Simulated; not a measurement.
**Electron–phonon scattering in HfRe2 in the C11b ordering**

How good a conductor is HfRe2 in the C11b ordering when only phonons scatter, and how much computing does the answer need?

Calculated with an electronic-structure code; DFT PBE, scalar-relativistic, plane waves, PAW, in the first sound run; inputs show where later runs differ.

Most raw output is cut from this account.

The structure was built from a prototype and need not be the compound's stable phase.

## (1) The starting structure

It takes space group I4/mmm (No. 139, tetragonal). The conventional cell has a = 3.258 Å, b = 3.258 Å, c = 9.773 Å, α = 90.00°, β = 90.00°, γ = 90.00°. Nearest to Hf lie 8 Re at 2.82 Å. Nearest to Re lie 4 Hf at 2.82 Å and 4 Re at 2.82 Å. Farther neighbours are not listed.

## (2) Rough relaxation

Large forces or a large pressure at the start call for a first relaxation with loose thresholds.

Input file input.yaml:

```yaml
crystal:
  lattice:
    - [3.25756, 0.0, 0.0]
    - [0.0, 3.25756, 0.0]
    - [1.62878, 1.62878, 4.88635]
  atoms:
    - { symbol: Hf, position: [0.0, 0.0, 0.0] }
    - { symbol: Re, position: [0.66666667, 0.66666667, 0.66666667] }
    - { symbol: Re, position: [0.33333333, 0.33333333, 0.33333333] }
kpoints:
  mp_grid: { grid: [6, 6, 6] }
hamiltonian:
  xc: pbe
scf:
  occupations: { method: gaussian, width: 0.1 }
output:
  forces: true
  stress: true
  eigenvalues: true
relax:
  adjacent_minimum: "off"
  f_tol: 0.05
  max_steps: 80
  cell: { stress_tol: 0.5 }
```

Command:

```sh
$ dft run input.yaml --threads 4 --pin off --max-ram 8192MiB --backend cpu --events-out ev --progress --plain --runs-dir out
```

Wall time 6.4 s (4 threads of Arm Neoverse V2, shared host); peak memory 0.39 GiB; 21 s of CPU time.

Step by step:

```
step  energy less that of the first step (eV)  largest force component (eV/Å)  pressure (GPa)  volume (Å³)
   1                                   0.0000                          1.6008           -8.59        51.85
   2                                   0.5902                          3.6837           28.34        47.03
   3                                  -0.1075                          0.3484           -6.47        51.71
   4                                  -0.1489                          0.0395            1.86        49.85
   5                                  -0.1531                          0.0436            0.36        50.12
  6*                                  -0.1518                          0.0435            0.36        50.12
```

Relaxation steps marked * repeat the geometry before them on a plane-wave basis chosen anew for their cell, so energy and pressure can jump there. Relaxation step 2 was tried and not accepted.

Forces are held to the 16 operations that the run works with; a distortion that breaks them can't arise in this run.

```
conventional cell, symmetrised  before  after  change
                         a (Å)   3.258  3.202  -1.7 %
                         b (Å)   3.258  3.202  -1.7 %
                         c (Å)   9.773  9.780  +0.1 %
              volume (Å³/atom)   17.28  16.71  -3.3 %
```

The atoms that moved most (Å, as changes of fractional coordinates times the final cell):

```
atom     dx     dy      dz  length
 Re2  0.000  0.000  -0.061   0.061
 Re3  0.000  0.000   0.061   0.061
```

Final coordinates:

```cif
data_structure
_symmetry_space_group_name_H-M 'P 1'
_symmetry_Int_Tables_number 1
_cell_length_a 3.2016
_cell_length_b 3.2016
_cell_length_c 5.3886
_cell_angle_alpha 72.718
_cell_angle_beta 72.718
_cell_angle_gamma 90.000
_cell_volume 50.12
loop_
_atom_site_label
_atom_site_type_symbol
_atom_site_fract_x
_atom_site_fract_y
_atom_site_fract_z
_atom_site_occupancy
Hf1 Hf 0.00000 0.00000 0.00000 1
Re2 Re 0.67293 0.67293 0.65413 1
Re3 Re 0.32707 0.32707 0.34587 1
```

This step gave:

- pressure: 0.3561 GPa
- volume per atom: 16.71 Å³
- metallic on mesh: yes
- gap on the k-mesh: 0 eV

The largest force is now 0.044 eV/Å and the largest stress component 0.45 GPa.

## (3) Relaxing cell and atoms

The structure is brought to rest under this functional.

input.yaml, the sections that differ from step 2:

```yaml
crystal:
  lattice:
    - [3.2016034462, 0.0, 0.0]
    - [0.0, 3.2016034462, 0.0]
    - [1.6008017231, 1.6008017231, 4.8899676405]
  atoms:
    - { symbol: Hf, position: [0.0, 0.0, 0.0] }
    - { symbol: Re, position: [0.6729345616, 0.6729345616, 0.6541308768] }
    - { symbol: Re, position: [0.3270654384, 0.3270654384, 0.3458691232] }
kpoints:
  mp_grid: { grid: [10, 10, 10] }
relax:
  adjacent_minimum: "off"
  f_tol: 0.005
  max_steps: 80
  cell: { stress_tol: 0.05 }
# hamiltonian, scf, output: as in step 2
```

Wall time 13 s (4 threads); peak memory 0.47 GiB.

Relaxation path:

```
step  energy less that of the first step (eV)  largest force component (eV/Å)  pressure (GPa)  volume (Å³)
   1                                   0.0000                          0.1456            0.66        50.12
   2                                   0.0087                          0.3309           -2.21        50.82
   3                                  -0.0012                          0.0178            0.09        50.27
   4                                  -0.0012                          0.0014            0.00        50.28
   5                                  -0.0013                          0.0014            0.00        50.28
```

The log counts 1 steps on a newly chosen plane-wave basis, not all of them marked here; energy and pressure can jump at such steps. Relaxation step 2 was tried and not accepted.

```
conventional cell, symmetrised  before  after  change
                         a (Å)   3.202  3.208  +0.2 %
                         b (Å)   3.202  3.208  +0.2 %
                         c (Å)   9.780  9.773  -0.1 %
              volume (Å³/atom)   16.71  16.76  +0.3 %
```

The relaxed structure:

```
Hf Re
1.0
     3.20772    0.00000    0.00000
     0.00000    3.20772    0.00000
     1.60386    1.60386    4.88666
Hf Re
1 2
Cartesian
  0.0000 0.0000 0.0000
  3.2077 3.2077 3.1905
  1.6039 1.6039 1.6962
```

Numbers from this step:

- pressure: 0.003685 GPa
- volume per atom: 16.76 Å³

The largest force is now 0.0014 eV/Å and the largest stress component 0.031 GPa.

## (4) Relaxing tightly for phonons

Residual forces and stress shift phonon frequencies, so the cell is relaxed again, with tight thresholds and the mesh and smearing of this input.

Input file input.yaml:

```yaml
crystal:
  lattice:
    - [3.2077238242, 0.0, 0.0]
    - [0.0, 3.2077238242, 0.0]
    - [1.6038619121, 1.6038619121, 4.8866596412]
  atoms:
    - { symbol: Hf, position: [0.0, 0.0, 0.0] }
    - { symbol: Re, position: [0.6735493728, 0.6735493728, 0.6529012544] }
    - { symbol: Re, position: [0.3264506272, 0.3264506272, 0.3470987456] }
kpoints:
  mp_grid: { grid: [10, 10, 10] }
hamiltonian:
  xc: pbe
scf:
  occupations: { method: methfessel_paxton, width: 0.2 }
output:
  forces: true
  stress: true
  eigenvalues: true
relax:
  adjacent_minimum: "off"
  f_tol: 0.001
  max_steps: 60
  cell: { stress_tol: 0.01 }
```

Wall time 9.7 s (4 threads); peak memory 0.47 GiB; 36 s of CPU time.

Little changed from the start: no atom moved by 0.005 Å and no cell edge by 0.1 %.

Numbers from this step:

```yaml
pressure: -9.87e-4 GPa
```

The largest force is now 7.3e-5 eV/Å and the largest stress component 0.0012 GPa, small enough for phonons.

## (5) Phonons: q 2×2×2, k 6×6×6

Before any scattering is computed, the phonons show whether the structure is a minimum.

Input file input.yaml:

```yaml
crystal:
  lattice:
    - [3.2077913271, 0.0, 0.0]
    - [0.0, 3.2077913271, 0.0]
    - [1.6038956636, 1.6038956636, 4.8862313933]
  atoms:
    - { symbol: Hf, position: [0.0, 0.0, 0.0] }
    - { symbol: Re, position: [0.6735459287, 0.6735459287, 0.6529081425] }
    - { symbol: Re, position: [0.3264540713, 0.3264540713, 0.3470918575] }
kpoints:
  mp_grid: { grid: [6, 6, 6] }
hamiltonian:
  xc: pbe
scf:
  occupations: { method: methfessel_paxton, width: 0.2 }
output:
  eigenvalues: true
phonons:
  method: dfpt
  qmesh: [2, 2, 2]
  temperatures: { t_max: 1000, t_step: 50 }
  qpath:
    path:
      - [[0.0, 0.0, 0.0], [0.5, 0.5, 0.5], [0.5, 0.5, 0.75], [0.5, 0.0, 0.5], [0.0, 0.0, 0.0], [0.0, 0.0, 0.5], [0.44612663, 0.0, 0.72306331]]
      - [[0.55387337, 0.0, 0.27693669], [0.0, 0.0, 0.0]]
      - [[0.5, 0.5, 0.5], [0.55387337, 0.44612663, 0.5]]
      - [[0.44612663, 0.44612663, 0.94612663], [0.0, 0.0, 0.5]]
    npoints: 10
```

Wall time 52 s (4 threads); peak memory 0.77 GiB; 3.2 min of CPU time.

This step gave:

- zero point energy: 0.07844 eV/cell
- share of imaginary modes in the plain interpolation between solved wavevectors: 0
- highest frequency, solved or plainly interpolated: 200.5 cm⁻¹
- Debye temperature (second moment): 269 K

Solved on the 2×2×2 mesh alone; all other wavevectors are interpolated. The phonon branches at the labelled points (cm⁻¹):

```
     point  branch 1  branch 2  branch 3  branch 4  branch 5  branch 6  branch 7  branch 8  branch 9
         Γ         0         0         0       127       127       148       148       188       192
   halfway        94        94       117       126       153       154       170       182       185
         X       117       124       131       145       149       162       167       192       200
   halfway       118       125       127       147       149       163       164       194       200
         P       122       122       126       145       157       157       164       197       197
   halfway       112       118       131       132       140       148       180       186       194
         N       105       116       118       128       128       128       175       194       197
   halfway        74        76       115       126       127       139       154       187       192
         Γ         0         0         0       127       127       148       148       188       192
   halfway        50        50        66       120       120       149       149       171       181
         M        90        90        95        95       111       151       152       152       158
   halfway        95        97        98       103       146       147       152       169       170
         S       104       109       116       123       129       139       174       193       194
jump to S0       104       109       116       123       129       139       174       193       194
   halfway        77        83       118       127       130       135       154       193       193
         Γ         0         0         0       127       127       148       148       188       192
 jump to X       117       124       131       145       149       162       167       192       200
   halfway       117       125       131       144       148       159       170       192       200
         R       118       125       130       143       147       154       173       191       200
 jump to G       118       125       130       143       147       154       173       191       200
   halfway       105       105       116       116       147       149       158       174       179
         M        90        90        95        95       111       151       152       152       158
```

Lowest modes at the softest wavevector of the mesh. Modes at q = (0.000, 0.000, 0.500), with each element's share of the kinetic energy:

```
mode  frequency (cm⁻¹)  Hf %  Re %
   1              89.8     0   100
   2              89.8     0   100
   3              95.2    71    29
   4              95.2    71    29
   5             111.1     0   100
   6             150.8   100     0
```

Displacements in mode 2 (89.8 cm⁻¹), the largest set to 1, in the home cell (x, y, z of the real part, then of the imaginary part):
```
Hf1  0.00  0.00  0.00  0.00  0.00  0.00
Re2 -1.00 -0.16  0.00 -0.03  0.21  0.00
Re3 -1.00 -0.16  0.00 -0.03  0.21  0.00
```

Displacements in mode 6 (150.8 cm⁻¹), the largest set to 1, in the home cell:
```
Hf1 0.00 0.00 1.00
Re2 0.00 0.00 0.00
Re3 0.00 0.00 0.00
```

Among the solved wavevectors the lowest mode, translations apart, is 89.8 cm⁻¹, so these are real on this k mesh.

## (6) Resistivity: q 2×2×2, k 6×6×6, scattering 8×8×8

The cheapest meshes give a first estimate and the cost of a run.

Changes to input.yaml since step 5:

```diff
@@ -28 +28,5 @@
     npoints: 10
+  electrical_resistivity:
+    mesh: [8, 8, 8]
+    temperatures: [20.0, 50.0, 77.0, 100.0, 150.0, 200.0, 300.0, 400.0, 600.0, 800.0]
+  electron_occupations: "off"
```

The job ended after 100 s (4 threads; peak memory 0.89 GiB).

This step gave:

- resistivity at 300 K: 18.16 μΩ cm, mean of the axes
- coupling constant λ: 1.05
- density of states at the Fermi level: 2.097 states/eV a spin and cell
- log mean phonon energy ħω_log: 18.32 meV
- transport coupling constant λ_tr: 0.9656, 0.9656, 0.8686 (xx, yy, zz)
- Drude plasma energy: 4.709, 4.709, 4.333 eV (xx, yy, zz)
- resistivity times mean free path: 13.19, 13.19, 14.69 × 10⁻¹⁶ Ω m² (xx, yy, zz)
- second-moment phonon energy ħω₂: 19.12 meV, from the broadened α²F curve

The Eliashberg function α²F has structure finer than the step of the table below, so its rows give means over 0.5 meV, whole bins alone (the curve runs from 0.097 to 24.8 meV). Peaks (meV: height): α²F 15.44: 1.24, 18.94: 1.02, 21.46: 3.77, 22.82: 2.78, 23.80: 2.93; α²F tr 14.86: 0.990, 18.55: 1.13, 21.46: 0.794, 23.02: 0.814, 24.18: 0.784.

The Eliashberg function α²F by phonon energy; means over each step:

```
phonon energy (meV)      α²F   α²F tr
                2.0   9.2e-5   6.2e-5
                2.5   2.0e-4   1.6e-4
                3.0   3.9e-4   3.3e-4
                3.5   7.2e-4   7.0e-4
                4.0  0.00134  0.00134
                4.5  0.00225  0.00229
                5.0  0.00362  0.00376
                5.5  0.00528  0.00507
                6.0  0.00697  0.00636
                6.5  0.00883  0.00842
                7.0   0.0107   0.0107
                7.5   0.0129   0.0133
                8.0   0.0151   0.0163
                8.5   0.0175   0.0202
                9.0   0.0198   0.0249
                9.5   0.0230   0.0314
               10.0   0.0291   0.0416
               10.5   0.0432   0.0621
               11.0   0.0656   0.0947
               11.5   0.0814    0.113
               12.0    0.110    0.150
               12.5    0.190    0.273
               13.0    0.273    0.404
               13.5    0.282    0.427
               14.0    0.317    0.503
               14.5    0.426    0.724
               15.0    0.803    0.943
               15.5     1.08    0.886
               16.0    0.561    0.668
               16.5    0.539    0.618
               17.0    0.431    0.622
               17.5    0.527    0.553
               18.0    0.801    0.715
               18.5    0.934     1.03
               19.0    0.811    0.839
               19.5    0.432    0.652
               20.0    0.311    0.539
               20.5    0.481    0.468
               21.0     1.40    0.616
               21.5     2.68    0.773
               22.0    0.509    0.637
               22.5     1.29    0.486
               23.0     1.91    0.715
               23.5     1.21    0.680
               24.0    0.958    0.722
               24.5   0.0576    0.163
```

Resistivity, by row:

```
T (K)  ρ_xx (μΩ cm)     ρ_yy    ρ_zz  ρ by Ziman's lowest order, mean  ρ by relaxation times, mean  within 2 % of the coarser mesh
   20       0.01029  0.01029  0.0116                          0.02944                      0.01167                              no
   50        0.7174   0.7174   0.813                            1.214                       0.7582                              no
   77         2.406    2.406   2.734                             3.26                        2.534                              no
  100         4.118    4.118   4.689                             5.09                        4.332                              no
  150         7.755    7.755   8.859                            8.907                        8.153                              no
  200         11.09    11.09   12.69                            12.51                        11.66                              no
  300         17.34    17.34   19.82                            19.29                        18.22                              no
  400          23.1     23.1   26.31                            25.66                        24.24                              no
  600         34.02    34.02   38.49                             37.8                        35.61                              no
  800         44.39    44.39   49.99                            49.87                        46.39                              no
```

By its own test the run is not converged in the mesh. λ = 1.05 and 18.2 μΩ cm at 300 K. The run's own test puts 118 % between its two finest meshes on the component of the resistivity at 300 K that moves most, so it is not converged. By the run's own test λ moves by 72 % between its two finest scattering meshes.

## (7) Resistivity: q 2×2×2, k 8×8×8, scattering 12×12×12

The next rung changes the k mesh of the density and its response; the scattering mesh, which samples the Fermi surface.

Changes to input.yaml since step 6:

```diff
@@ -10,3 +10,3 @@
 kpoints:
-  mp_grid: { grid: [6, 6, 6] }
+  mp_grid: { grid: [8, 8, 8] }
 hamiltonian:
@@ -29,4 +29,3 @@
   electrical_resistivity:
-    mesh: [8, 8, 8]
+    mesh: [12, 12, 12]
     temperatures: [20.0, 50.0, 77.0, 100.0, 150.0, 200.0, 300.0, 400.0, 600.0, 800.0]
-  electron_occupations: "off"
```

Elapsed: 3.4 min, on 4 threads; peak memory 1.2 GiB.

Numbers from this step:

```
zero point energy                                 : 0.07925 eV/cell
highest frequency, solved or plainly interpolated : 201.1 cm⁻¹
Debye temperature (second moment)                 : 272 K
resistivity at 300 K                              : 14.71 μΩ cm, mean of the axes
coupling constant λ                               : 0.2916
density of states at the Fermi level              : 0.7352 states/eV a spin and cell
log mean phonon energy ħω_log                     : 16.58 meV
transport coupling constant λ_tr                  : 0.2822, 0.2822, 0.2922 (xx, yy, zz)
Drude plasma energy                               : 5.036, 5.036, 4.272 eV (xx, yy, zz)
resistivity times mean free path                  : 12.42, 12.42, 15.2 × 10⁻¹⁶ Ω m² (xx, yy, zz)
second-moment phonon energy ħω₂                   : 17.64 meV, from the broadened α²F curve
```

By its own test the run is not converged in the mesh. λ = 0.292 and 14.7 μΩ cm at 300 K, against 1.05 and 18.2 in the run with q 2×2×2, k 6×6×6, scattering 8×8×8 (-72.2 % and -19.0 %). The run's own test puts 56 % between its two finest meshes on the component of the resistivity at 300 K that moves most, more than that change. By the run's own test λ moves by 20 % between its two finest scattering meshes.

[end of part 1 of 3]

[Logs are printed without paths, hosts, clocks, repeated set-up lines and the standing remarks that a program may print on its own settings, such as how far it seeks lower states.]

[Hosts, paths, dates, database ids (printed as entryN), source tags and the programs' standing remarks are cut or masked in the printed files.]
